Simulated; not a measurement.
# PtSe2: the cell at several levels of theory

The task here is to estimate one member of a computed series from the others.

Code: an electronic-structure code. PAW datasets, plane waves, zero pressure. The structure was generated, not taken from experiment, and needn't be the ground state; spin polarisation is off.

### The system as given

The sheet's in-plane cell has a = 3.853 Å, b = 3.853 Å (γ = 120.0°), and its outermost atoms lie 3.13 Å apart along the normal. Near Pt stand 6 Se at 2.72 Å; near Se stand 3 Pt at 2.72 Å.

Structure file:

```
Pt Se
1.0
     3.85274    0.00000    0.00000
    -1.92637    3.33657    0.00000
     0.00000    0.00000   18.00000
Pt Se
1 2
Cartesian
  0.0000 0.0000 9.0000
  0.0000 2.2244 10.5655
  1.9264 1.1122 7.4345
```
The sheet repeats along a and b alone.

The first run:

Contents of input.yaml:

```yaml
crystal:
  lattice:
    - [3.85274258, 0.0, 0.0]
    - [-1.92637129, 3.3365729485, 0.0]
    - [0.0, 0.0, 18.0]
  atoms:
    - { symbol: Pt, position: [0.0, 0.0, 0.5] }
    - { symbol: Se, position: [0.3333333333, 0.6666666667, 0.5869731013] }
    - { symbol: Se, position: [0.6666666667, 0.3333333333, 0.4130268987] }
  periodic: [true, true, false]
kpoints:
  mp_grid: { grid: [12, 12, 1] }
hamiltonian:
  xc: pbe
scf:
  occupations: { method: fermi_dirac, width: 0.02 }
relax:
  f_tol: 0.005
  cell: {}
```

Command:

```console
$ dft run input.yaml --threads 4 --pin off --max-ram 7372MiB --backend cpu --events-out ev --progress --plain --runs-dir out
```

Steps of the session up to this table: Relaxation with PBE; r2SCAN: cell and atoms; Relaxation with PBEsol; LDA: cell and atoms; HSE06: cell and atoms.

One of the session's tables, all rows but one given; the rest of the session is left out.

It belongs to the step «The cells side by side». 

```
 level  a (Å)  area (Å²/atom)
   PBE  3.748           4.056
r2SCAN  3.703           3.958
PBEsol      ?               ?
   LDA  3.673           3.894
 HSE06  3.694           3.939
```

Q: Estimate the row for PBEsol from the others.

**Answer.** a (Å): 3.700; area (Å²/atom): 3.952. In the column «a (Å)» it lies between HSE06 (3.694) and r2SCAN (3.703).

From the start to the first minimum the area moved by -5.4 %. The area runs from LDA (least) to PBE (most), a spread of 4.1 %, or 2.1 % in length if all axes shared it alike. The meshes differ: PBE 12×12×1, r2SCAN 12×12×1, PBEsol 12×12×1, LDA 12×12×1, HSE06 6×6×1.

To keep in mind: Warnings in the runs' records: slab cell height set.

Wall time of the runs with 3 atoms in the input: LDA relaxation, 16 s; PBEsol relaxation, 19 s; PBE relaxation, 21 s; r2SCAN relaxation, 38 s; HSE06 relaxation, 5.4 min. They ran on 4 threads of Arm Neoverse V1. Each time covers all that its run computed. The hosts were shared, so the times are rough. The program was a development build.
